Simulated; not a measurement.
Structure: Rb2IBr, ordered on the rocksalt lattice (R-3m) with 4 atoms a cell, at its r2SCAN minimum. The symmetry is R-3m (No. 166, trigonal); a = 5.054 Å, c = 24.856 Å in the conventional setting, 45.81 Å³ an atom. Br is surrounded by 6 Rb at 3.50 Å; I is surrounded by 6 Rb at 3.66 Å; Rb is surrounded by 3 Br at 3.50 Å and 3 I at 3.66 Å.

```yaml
crystal:
  lattice:
    - [2.52676, 1.45882, 8.28549]
    - [-2.52676, 1.45882, 8.28549]
    - [0.00000, -2.91765, 8.28549]
  atoms:
    - { symbol: Br, position: [0.00000, 0.00000, 0.00000] }
    - { symbol: I, position: [0.50000, 0.50000, 0.50000] }
    - { symbol: Rb, position: [0.25574, 0.25574, 0.25574] }
    - { symbol: Rb, position: [0.74426, 0.74426, 0.74426] }
```

The questions ask for values computed with an electronic-structure code on this geometry. Values at 0 K without nuclear motion; no magnetic order is allowed, and the phase may be a hypothetical one.

Given (6×6×6 mesh): PBE gives a direct gap of 3.79 eV at Γ.

(1) How does the gap change from PBE to PBE+SOC (6×6×6)?

(2) How does the gap change from PBE to r2SCAN (6×6×6)?

(3) Estimate the gap with PBE0 on 4×4×4.

(4) What does G0W0@PBE with 546 empty bands, a screening cutoff of 120 eV and a 4×4×4 mesh give?

Answers

(1) The PBE+SOC gap is direct at Γ: 3.49 eV. The gap differs by -0.30 eV from PBE's.

(2) The r2SCAN gap is direct at Γ: 4.37 eV. The gap differs by +0.58 eV from PBE's.

(3) The PBE0 gap is direct at Γ: 5.50 eV. The gap differs by +1.71 eV from PBE's.

(4) 6.01 eV (PBE's gap over the path plus the quasiparticle shift read on the mesh). G0W0 moves the gap on the mesh from 3.79 eV (PBE) to 6.01 eV (direct at Γ). Renormalisation factors Z lie between 0.80 and 0.86. The G0W0 figures hold for the stated bands, cutoff and mesh and aren't extrapolated.

Only the levels marked +SOC include spin-orbit coupling.

Time and hardware: 7 timed runs behind this (inputs of 4 atoms) took 14 s to 24 min of wall time each (median 60 s), on 2 threads of Intel Xeon at 2.7 GHz. For example: PBE band structure, 14 s; r2SCAN single point, 19 s; PBE relaxation, 46 s; r2SCAN relaxation, 78 s; PBE0 single point, 16 min. Launch command: `dft run input.yaml --threads 2 --pin off --max-ram 2211MiB --backend cpu --events-out ev --progress --plain --runs-dir out`. The times give a sense of scale, and aren't a controlled comparison. The hosts were shared, and the program was a development build.
